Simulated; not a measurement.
Density of states of a InBSbAs cell (elements on a zinc blende lattice, relaxed), per eV and atom, broadened by Gaussian smearing of width 0.1 eV and averaged over bins of 0.4 eV, from 8 eV under the Fermi level at most up to where the solved bands end.

All numbers below come from DFT PBE, scalar-relativistic, plane waves, PAW.

Plane waves to 420 eV, a k mesh through Γ of 5×5×4 on the computed 20-atom cell and Gaussian smearing (0.10 eV); no spin polarisation.

```
CELL_PARAMETERS angstrom
2.83814 2.80778 5.61572
-2.77859 -2.80496 5.58403
8.81481 -5.98790 2.84350
ATOMIC_POSITIONS crystal
B 0.09385 0.48038 0.83805
B 0.55748 0.00227 0.83384
B 0.00814 0.97183 0.00295
B 0.48592 0.50585 0.97788
B 0.90410 0.51414 0.17408
As 0.43700 0.35335 0.83463
As 0.35886 0.84620 0.97122
As 0.82845 0.84148 0.16574
As 0.73711 0.41168 0.35466
As 0.20725 0.90026 0.39448
In 0.17236 0.99302 0.62316
In 0.42565 0.98156 0.16520
In 0.31995 0.50138 0.39238
In 0.82096 0.00646 0.37799
In 0.67347 0.48721 0.60881
Sb 0.58630 0.91611 0.63104
Sb 0.92753 0.85000 0.84435
Sb 0.08003 0.41233 0.64267
Sb 0.86112 0.35660 0.00406
Sb 0.26315 0.40889 0.16210
```

| E − E_F (eV) | total | As 4p | Sb 5p | B 2p | In 5p |
| --- | --- | --- | --- | --- | --- |
| -7.85 | 0.122 | 0.032 | 0.022 | 0.006 | 0.004 |
| -7.45 | 0.357 | 0.089 | 0.067 | 0.031 | 0.014 |
| -7.05 | 0.362 | 0.080 | 0.076 | 0.030 | 0.017 |
| -6.65 | 0.227 | 0.055 | 0.043 | 0.021 | 0.010 |
| -6.25 | 0.381 | 0.099 | 0.065 | 0.028 | 0.017 |
| -5.85 | 0.391 | 0.093 | 0.073 | 0.032 | 0.018 |
| -5.45 | 0.181 | 0.044 | 0.033 | 0.021 | 0.007 |
| -5.05 | 0.247 | 0.067 | 0.046 | 0.052 | 0.012 |
| -4.65 | 0.433 | 0.130 | 0.091 | 0.121 | 0.039 |
| -4.25 | 0.584 | 0.169 | 0.128 | 0.171 | 0.049 |
| -3.85 | 0.495 | 0.136 | 0.119 | 0.137 | 0.050 |
| -3.45 | 0.528 | 0.140 | 0.137 | 0.134 | 0.069 |
| -3.05 | 0.580 | 0.159 | 0.150 | 0.135 | 0.089 |
| -2.65 | 0.576 | 0.162 | 0.156 | 0.117 | 0.097 |
| -2.25 | 0.572 | 0.170 | 0.158 | 0.096 | 0.106 |
| -1.85 | 0.548 | 0.164 | 0.167 | 0.079 | 0.106 |
| -1.45 | 0.407 | 0.118 | 0.131 | 0.057 | 0.078 |
| -1.05 | 0.293 | 0.091 | 0.095 | 0.038 | 0.055 |
| -0.65 | 0.125 | 0.029 | 0.053 | 0.013 | 0.023 |
| -0.25 | 0.073 | 0.010 | 0.032 | 0.005 | 0.013 |
| 0.15 | 0.164 | 0.022 | 0.036 | 0.021 | 0.027 |
| 0.55 | 0.343 | 0.047 | 0.046 | 0.054 | 0.056 |
| 0.95 | 0.427 | 0.052 | 0.059 | 0.076 | 0.072 |

The columns after the total are the largest Löwdin projections on the valence shells of the potentials, so they needn't add up, and the weight of a shell that a potential lacks goes to other orbitals. The cell has no gap on the mesh.

Spin-orbit coupling is left out, which matters for the bands of heavy elements.

Cost: 2 runs of about 25 core-minutes in all (earlier runs that led there not counted), on Arm Neoverse V1 (shared hosts).